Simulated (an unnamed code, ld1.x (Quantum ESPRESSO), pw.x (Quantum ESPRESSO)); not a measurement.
# From atom to crystal: ultrasoft potential for Li

- Element: lithium (Li)
- Generator: ld1.x (Quantum ESPRESSO) 7.5
- Type: ultrasoft
- Functional: LDA (PW92)
- Relativity: scalar-relativistic
- Frozen core: none
- Valence charge: 3
- Reference configuration: 1s2 2s1 2p0
- Partial waves: 1s (bound): rcut 0.88, rcutus 1.02 bohr; 2s (bound): rcut 0.88, rcutus 1.02 bohr; 2p (bound, empty): rcut 4.26, rcutus 4.50 bohr; 2p channel at 1.2 Ry: rcut 4.26, rcutus 4.50 bohr; 3d channel at -0.05 Ry: rcut 3.38, rcutus 4.16 bohr; 3d channel at 0.35 Ry: rcut 3.38, rcutus 4.16 bohr
- Local potential: all-electron potential smoothed inside 3.72 bohr (lloc = -1)
- Core correction: none
- Augmentation charge: PSQ, inside the norm-conserving radii

Crystal test: diamond Li in pw.x 7.5, no spin, 8³ k-points, Fermi–Dirac smearing 0.01 Ry, cutoffs 100/800 Ry. The reference is all-electron LAPW (unnamed code) with the same functional, mesh and smearing; V0 and B0 come from Birch–Murnaghan fits to the pressures at five volumes. Errors are pseudo minus all-electron; Δ is the rms difference of the E(V) curves that follow from these fits, minima aligned, over ±6 % about the mean V0. Mesh and smearing are coarse, so the numbers serve the comparison and aren't converged zero-temperature values; the lattice is a test structure that the element need not adopt.

All-electron: a0 = 5.734 Å (V0 = 23.57 Å³/atom), B0 = 5.8 GPa.

**Question.** How far does the potential miss the all-electron equation of state?

**Answer.** mean pressure error (GPa): -3.55. The pressure does not cross zero within the volumes sampled, so no fit is given. The largest radius (4.50 bohr) exceeds half the bond length (2.35 bohr), so the spheres overlap, which is one possible source of error among others. This is a poor potential for the solid. The pseudo pressure rises with volume over the whole range, a mechanical instability. Atomic configuration tests: 4 of 6 tests not solved or not reliable.

```json
{"V (Å³/atom)": "22.439", "P all-electron (GPa)": "0.31", "P pseudo (GPa)": "-4.52"}
{"V (Å³/atom)": "23.029", "P all-electron (GPa)": "0.14", "P pseudo (GPa)": "-3.93"}
{"V (Å³/atom)": "23.620", "P all-electron (GPa)": "-0.01", "P pseudo (GPa)": "-3.45"}
{"V (Å³/atom)": "24.210", "P all-electron (GPa)": "-0.15", "P pseudo (GPa)": "-3.07"}
{"V (Å³/atom)": "24.801", "P all-electron (GPa)": "-0.27", "P pseudo (GPa)": "-2.75"}
```

**Question.** At the middle volume, how do free energy and pressure move when the wave cutoff is lowered (ecutrho held at 800 Ry)?

**Answer.**

```csv
cutoff (Ry),shift of F (meV/atom),shift of P (GPa)
45,+188.4,-4.59
60,+38.7,-0.81
80,+6.7,-0.20
```

The 8 pw.x runs together took about 3.1 min on one core of a shared server CPU.
